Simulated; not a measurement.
# Co, bcc: geometry optimisation

Theory: DFT, RPBE, plane waves (420 eV) with PAW, scalar-relativistic. (PAW data from PBE, frozen cores regenerated.)

k-point mesh 16×16×16, Fermi-Dirac smearing 0.1 eV, no spin polarisation. Cell and atoms relax.

Starting structure:

```yaml
crystal:
  lattice:
    - [-1.4041371717, 1.4041371717, 1.4041371717]
    - [1.4041371717, -1.4041371717, 1.4041371717]
    - [1.4041371717, 1.4041371717, -1.4041371717]
  atoms:
    - { symbol: Co, position: [0.0, 0.0, 0.0] }
hamiltonian:
  xc: rpbe
  pseudopotentials:
    kind: paw
    paw:
      Co: "pseudopotentials/Co.paw"
basis:
  ecutwfc: 420
  fft_grid_basis: typed
kpoints:
  mp_grid: { grid: [16, 16, 16], shift: [0, 0, 0] }
magnetization:
  spin_polarized: false
scf:
  occupations: { method: fermi_dirac, width: 0.1 }
relax:
  max_steps: 60
  f_tol: 0.01
  cell: {}
output:
  write_density: true
  write_potential: true
  elf: true
  volumetric_format: npy
```

Q: The pressure at the start is -4.3 GPa. By how much does the volume change?

A: From 11.07 to 10.84 Å³ per atom, -2.1 %. The final cell has a = 2.789 Å.

Q: How much energy does the relaxation gain?

A: 3.2 meV per atom.

Spin polarisation is off here; a magnetic state may lie lower.

The RPBE relaxation behind this needed 4.9 s of wall time on 2 threads of Arm Neoverse V1. Command: `dft run input.yaml --threads 2 --pin off --max-ram 5120MiB --backend cpu --events-out ev --progress --plain --runs-dir out`. The host was shared with other jobs. The program was a development build.
